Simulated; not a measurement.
**InGa3As4: balancing the decomposition**

Level of theory: DFT PBE, scalar-relativistic, plane waves, PAW. Settings: cutoff 420 eV, Γ-centred meshes spaced at most about 0.3 Å⁻¹, and about 0.25 Å⁻¹ or finer for metals (2π included), Gaussian smearing. No spin polarisation.

Formation energies are uncorrected and refer to the elements' standard structures at the same level.

Temperature and zero-point effects are left out. For metals, differences of a few meV/atom aren't resolved. The reference form of As is held partly by dispersion forces, which this level lacks.

A trial structure of InGa3As4 (reached from: In and Ga ordered on zinc blende sites; relaxed: space group P-43m (No. 215), a = 5.858 Å) has a formation energy of -0.308 eV/atom. At its composition the lowest mixture among the elements and 9 reference phases computed alike (others may be missing) consists of these:

```csv
phase,source,ΔE_f (eV/atom)
GaAs (F-43m),COD,-0.352
InAs (F-43m),Materials Project,-0.244
```

Problem. Write the balanced decomposition and find its energy per atom, per formula unit and per mole of formula units.

Solution. Balancing In, Ga and As gives InGa3As4 → 3 GaAs + InAs. The left side holds 8 atoms, and the products take 6/8 (GaAs) and 2/8 (InAs) of them. The mixture therefore lies at 6/8 × (-0.352) + 2/8 × (-0.244) = -0.325 eV/atom. The reaction energy is -0.325 − (-0.308) = -0.017 eV/atom. Times 8 atoms that is -0.136 eV per InGa3As4, and times 96.485 it is -13 kJ per mole of InGa3As4. Decomposition is downhill, so the trial structure is unstable against this mixture. A margin this small is within the errors of the functional.
